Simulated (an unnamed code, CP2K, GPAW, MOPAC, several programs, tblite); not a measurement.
What each method gives for HfTe₂ (CdI2 type)

HfTe₂ in the CdI2 structure, relaxed with r2SCAN+rVV10 in the unnamed code, was computed with several methods. Space group P-3m1 (No. 164), trigonal; conventional cell a = 3.974 Å, c = 6.760 Å, 30.82 Å³ an atom. Hf has 6 Te at 2.88 Å; Te has 3 Hf at 2.88 Å. The values are computed, spin-unpolarised, and not measurements.

```xyz
3
Lattice="3.9743 0.0000 0.0000 -1.9872 3.4419 0.0000 0.0000 0.0000 6.7601" Properties=species:S:1:pos:R:3 pbc="T T T"
Hf    0.0000    0.0000    0.0000
Te    0.0000    2.2946    1.7447
Te    1.9872    1.1473    5.0153
```

Gaps and times are for a single point on this cell; volume and bulk modulus come from each method's own relaxation or energy curve at fixed shape, which is too stiff where a cell has free coordinates or axes. Times are rough, from shared hosts (Arm Neoverse V2), and each method has its own mesh and cell size. A double dagger marks a value from a curve with shape and coordinates held. PM6 (MOPAC): levels, charges or heat of formation failed a check of plausibility, so no values are given. The energy curve of PM7 (MOPAC) is jagged, so its SCF state, and with it the gap, is in doubt. PM6 (MOPAC), PM7 (MOPAC), GFN1-xTB (tblite) treat a cluster of cells at its zone centre, which samples few k points: where these miss a band edge, the gap comes out too large for that reason alone. Gaps from k meshes are read at a limited set of points (mesh, symmetry points, PBE's band edges), so each method's own least gap may be somewhat smaller. xTB and the PM methods were fitted mostly to molecules, and can miss a solid's gap by electronvolts. Minimal bases can be far off for gaps. Curves at held shape can't give the bulk modulus of a layered or molecular crystal, so none is listed. d marks a direct gap, i an indirect one (no mark: not told apart), a dash a value that wasn't computed or didn't pass its checks.

```tsv
method	kind	gap (eV)	own volume (Å³/atom)	bulk modulus (GPa)	atoms computed	processor time
light PBE (260 eV and a coarse mesh)	light plane-wave	overlap 0.47	–	–	3	1.6 s
GFN1-xTB (tblite)	tight binding	0.22	30.80‡	–	54	–
PM7 (MOPAC)	semi-empirical	1.77	–	–	54	–
PBE/SZV (CP2K)	small basis	overlap 0.34	31.86‡	–	3	–
PBE	semilocal	overlap 0.47	–	–	3	9.7 s
PBE/DZVP (CP2K)	small basis	overlap 0.29	31.51‡	–	3	–
PM6 (MOPAC)	semi-empirical	–	–	–	54	–
r2SCAN	semilocal	overlap 0.23	–	–	3	29 s
PBE/single zeta (GPAW)	small basis	overlap 0.36	–	–	3	–
```

Runs without a result: GFN2-xTB (tblite) (single point).

With PBE and r2SCAN the bands overlap or touch, or nearly. Semilocal functionals can close a real gap, so this doesn't show a metal; small gaps of other methods may in turn close between the points read or with spin-orbit coupling, and the solid may be a semimetal.

Spin-orbit coupling is left out, which matters wherever the heavy atoms make up the band edges.
